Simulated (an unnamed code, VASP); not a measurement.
# Si (ladder Si chain): VASP beside the unnamed code, part 2 of 2

Aim: how closely do two programs agree when they are given the same cell, functional and k mesh? The structure shown is the start of the unnamed-code relaxation below; VASP solves that cell, so the two are compared at the walk's first step. Other levels of theory on this material are compared in a session of their own.

VASP 6.6.1 and the unnamed code.

So far: Set-up; the unnamed code: relaxation, PBEsol; VASP: single point, PBEsol, start cell.

**4. Comparison**

Known differences besides the potentials themselves: the cutoff is 420 eV in the unnamed code and 400 eV in VASP; the unnamed code makes its cores anew for this functional, VASP keeps those of its PBE data sets. Total energies have different zeros and are not compared.

Forces (eV/Å; atoms numbered as in POSCAR):

```csv
atom,"unnamed code x, y, z","VASP x, y, z"
Si1,"-4.362, 0.000, 0.000","-4.373, 0.000, 0.000"
Si2,"4.362, 0.000, 0.000","4.373, 0.000, 0.000"
```

The forces differ by 6.9 meV/Å r.m.s., which is 0.3 % of the r.m.s. force of 2.525 eV/Å (both taken over all components). Moments aren't recorded for both runs of this pair, so they may hold unlike magnetic states.

**5. The unnamed code: relaxation, r2SCAN**

The two programs are compared at the cell with which this relaxation starts, whose forces are those of its first step.

The structure compared here is the start of the unnamed-code relaxation; VASP solves that cell, so the two are compared at the walk's first step.

input.yaml reads:

```yaml
crystal:
  lattice:
    - [9.0, 0.0, 0.0]
    - [0.0, 7.5, 0.0]
    - [0.0, 0.0, 2.17227]
  atoms:
    - { symbol: Si, position: [0.396893333, 0.5, 0.0], spin: 0.3 }
    - { symbol: Si, position: [0.603106667, 0.5, 0.5], spin: 0.3 }
magnetization:
  spin_polarized: true
kpoints:
  mp_grid: { grid: [1, 1, 37] }
scf:
  occupations: { method: fermi_dirac, width: 0.05 }
hamiltonian:
  xc: r2scan
relax:
  cell: { fix: [a, b, alpha, beta, gamma] }
  max_steps: 60
```

On the command line:

```bash
$ dft run input.yaml --threads 4 --pin off --max-ram 8192MiB --backend cpu --events-out ev --progress --plain --runs-dir out
```

Numbers of over 12 decimals in the logs are rounded to 6 here.

The program printed:

```text
[...]
Crystal: 2 atoms, lattice volume = 146.628 Å³
Basis set: ecut = 500 eV, 3665 PW (Γ), exchange–correlation on 288×240×64 points (64 copies of the dense FFT grid, shifted against one another)
Bands: 9, of which v1, the nominal top of the filled ones, is band 4 counted from 1 (3 counted from 0)
Symmetry: 8 space group operations
[...]
0.000000       0.000000       0.005311
  P = ⅓ Tr σ = -0.0259 GPa (-0.259 kbar)
--- Relaxed structure (13 steps of the walk, 12 accepted, 1 SCFs on fresh bases) ---
[...]
cell:  # Å, volume = 166.9831 Å³
    - [9.0, 0.0, 0.0]
    - [0.0, 7.5, 0.0]
    - [0.0, 0.0, 2.473824]
  atoms:
    - { symbol: Si, position: [0.385623, 0.500000, 0.0] }
    - { symbol: Si, position: [0.614377, 0.500000, 0.500000] }
[key lines of the parts left out:]
SCF converged after 6 iterations
Magnetization: 0.0000 μB (4.0000 up, 4.0000 down)
Free energy (F): -1275.221284 eV
Fermi energy:    -1.736681 eV
```

Run time: 92 s. Hardware: 4 threads of Arm Neoverse V1, shared host.

**6. VASP: single point, r2SCAN, start cell**

The same cell, functional, mesh and smearing now go to VASP, with its own data sets.

INCAR reads:

```
SYSTEM = Si
PREC = Accurate
ENCUT = 440
EDIFF = 1E-06
NELM = 200
ISMEAR = -1
SIGMA = 0.05
LREAL = .FALSE.
ALGO = Normal
METAGGA = R2SCAN
LASPH = .TRUE.
NBANDS = 11
ISPIN = 2
MAGMOM = 0 0
LORBIT = 11
LWAVE = .FALSE.
LCHARG = .FALSE.
ISIF = 2
GGA_COMPAT = .FALSE.
LMIXTAU = .TRUE.
KPAR = 2
```

POSCAR reads:

```
Si
1.0
    9.0000000000      0.0000000000      0.0000000000
    0.0000000000      7.5000000000      0.0000000000
    0.0000000000      0.0000000000      2.1722700000
Si
2
Direct
    0.3968933333      0.5000000000      0.0000000000
    0.6031066667      0.5000000000      0.5000000000
```

KPOINTS reads:

```
Automatic mesh
0
Gamma
1 1 37
0 0 0
```

The projector-augmented-wave data sets are Si (PBE family, release 64).

On the command line:

```bash
$ mpirun -np 2 vasp_std
```

The program printed:

```text
[banner, memory and clock lines left out]
running    2 mpi-ranks, on    1 nodes
[...]
[... a notice as in an earlier step ...]

 LDA part: xc-table for (None), standard interpolation
 POSCAR, INCAR and KPOINTS ok, starting setup
[...]
entering main loop
       N       E                     dE             d eps       ncg     rms          rms(c)
DAV:   1     0.207594758055E+02    0.20759E+02   -0.26384E+03   836   0.442E+02
DAV:   2    -0.142023298249E+02   -0.34962E+02   -0.32040E+02  1267   0.812E+01
DAV:   3    -0.157552282395E+02   -0.15529E+01   -0.15093E+01  1054   0.192E+01
DAV:   4    -0.157845545882E+02   -0.29326E-01   -0.29310E-01  1232   0.339E+00
[...]
DAV:  21    -0.136143014713E+02   -0.19477E-05   -0.58275E-06   839   0.166E-02    0.119E-03
DAV:  22    -0.136143093434E+02   -0.78721E-05   -0.20101E-06   842   0.102E-02    0.640E-04
DAV:  23    -0.136143094099E+02   -0.66554E-07   -0.46696E-07   857   0.602E-03
   1 F= -.13614309E+02 E0= -.13607345E+02  d E =-.139290E-01  mag=    -0.0020
```

Parts of OUTCAR (step 6):

```text
  Total        7.9289543      0.1367715     10.9527389      0.0000000      0.0000000      0.0000000
  in kB       86.6381005      1.4944749    119.6783902      0.0000000      0.0000000      0.0000000
  external PRESSURE =      69.2703219 kB  Pullay stress =       0.0000000 kB

 POSITION                                       TOTAL-FORCE (eV/Angst)
 -----------------------------------------------------------------------------------
      3.57204      3.75000      0.00000        -4.336188      0.000000      0.000000
      5.42796      3.75000      1.08614         4.336188      0.000000      0.000000
 -----------------------------------------------------------------------------------
    total drift:                                0.000000      0.000000      0.000000

  FREE ENERGIE OF THE ION-ELECTRON SYSTEM (eV)
  ---------------------------------------------------
  free  energy   TOTEN  =       -13.6143094099 eV

  energy  without entropy=      -13.6003803779  energy(sigma->0) =      -13.60734489

 magnetization (x)
# of ion       s       p       d       tot
------------------------------------------
    1       -0.000  -0.000   0.000  -0.000
    2       -0.000  -0.000   0.000  -0.000
--------------------------------------------------
tot         -0.000  -0.001   0.000  -0.001

[... 1 part as in an earlier step ...]

[... 2 further parts left out ...]
[key lines of the parts left out:]
E-fermi :  -1.5706
```

**7. Differences**

What differs besides the data sets and the points named for the pairs above, as far as they apply: VASP keeps PBE cores, the unnamed code makes them for the functional; the cutoff is 500 eV in the unnamed code and 440 eV in VASP. Total energies have different zeros and are not compared.

Forces (eV/Å; atoms numbered as in POSCAR):

```csv
atom,"unnamed code x, y, z","VASP x, y, z"
Si1,"-4.370, 0.000, 0.000","-4.336, 0.000, 0.000"
Si2,"4.370, 0.000, 0.000","4.336, 0.000, 0.000"
```

The forces differ by 19 meV/Å r.m.s., which is 0.8 % of the r.m.s. force of 2.503 eV/Å (both taken over all components). Moments aren't recorded for both runs of this pair, so they may hold unlike magnetic states.

**8. Outcome**

* r.m.s. force difference (single point, PBEsol, start cell): 0.27 % of the r.m.s. force
* r.m.s. force difference (single point, r2SCAN, start cell): 0.77 % of the r.m.s. force

**Reading.** The r.m.s. force difference is 0.77 % of the r.m.s. force (single point, r2SCAN, start cell), within the 3 % picked in this series as the mark of a large difference. 8 further pairs of this series are not shown here. Such differences can come from data sets, numerical settings and the points named under the comparisons, not from the functional's error against experiment.

[Lines on the potential files, build, host, timing and source positions are cut from VASP's logs without a mark.]

[Logs are printed without paths, hosts, clocks, repeated set-up lines and the standing remarks that a program may print on its own settings, such as how far it seeks lower states.]

[Hosts, paths, dates, database ids (printed as entryN), source tags and the programs' standing remarks are cut or masked in the printed files.]

[VASP runs that did not converge can be left out without a line of their own.]
